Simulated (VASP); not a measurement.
Wanted: the native input for a VASP 6.6.1 run.

| Quantity | Value |
| --- | --- |
| Task | single point |
| Functional | PBEsol |
| Potentials or basis | VASP PAW PBE potentials, release 64 (Cr_pv, O) |
| Cutoff | 520 eV |
| k mesh | 8 × 8 × 11 |
| Occupations | fermi-dirac, width 0.1 eV |
| Spin | no spin polarisation |
| Dipole correction | no |
| Further INCAR settings | ALGO = Fast; EDIFF = 1e-06; NBANDS = 33 |

The structure of CrO2 lies in POSCAR:

```
CrO2
1.0
    4.4363400000      0.0000000000      0.0000000000
    0.0000000000      4.4363400000      0.0000000000
    0.0000000000      0.0000000000      3.1386490000
Cr O
2 4
Direct
    0.0000000000      0.0000000000      0.0000000000
    0.5000000000      0.5000000000      0.5000000000
    0.3081000000      0.3081000000      0.0000000000
    0.1919000000      0.8081000000      0.5000000000
    0.6919000000      0.6919000000      0.0000000000
    0.8081000000      0.1919000000      0.5000000000
```

The cell was built by a generator and needn't be a form met in nature.

These files were run (other wordings do the same):

INCAR

```
SYSTEM = CrO2
PREC = Accurate
ENCUT = 520
EDIFF = 1E-6
ISMEAR = -1
SIGMA = 0.1
LREAL = .FALSE.
LASPH = .TRUE.
NELM = 100
ALGO = Fast
ISIF = 2
LWAVE = .FALSE.
LCHARG = .TRUE.
GGA = PS
LELF = .TRUE.
LVHAR = .TRUE.
NBANDS = 33
```

KPOINTS

```
Automatic mesh
0
G
  8 8 11
  0 0 0
```

Potentials or basis: VASP PAW PBE potentials, release 64 (Cr_pv, O).

Run with:

```bash
$ cat potpaw_PBE.64/Cr_pv/POTCAR potpaw_PBE.64/O/POTCAR > POTCAR
$ mpirun -np 1 vasp_std > vasp.out
```

It gave:

```yaml
Pressure: -27.2 GPa
Largest_force: 0.152 eV/Å
Band_gap_on_the_k_mesh: none (metal or under the smearing width)
```

Caveat: so large a pressure means that the cell lies far from this level's equilibrium, or that cutoff or potentials fall short; the potentials were made for another functional, which shifts forces and pressure; the run has no spin polarisation; semilocal functionals often make such compounds metallic where correlation or magnetic order opens a gap, which also shifts bond lengths.

Wall time 3.5 min on 1 thread of Intel(R) Xeon(R) Platinum 8375C CPU @ 2.90GHz (Ice Lake) (shared host), peak memory 0.27 GiB.
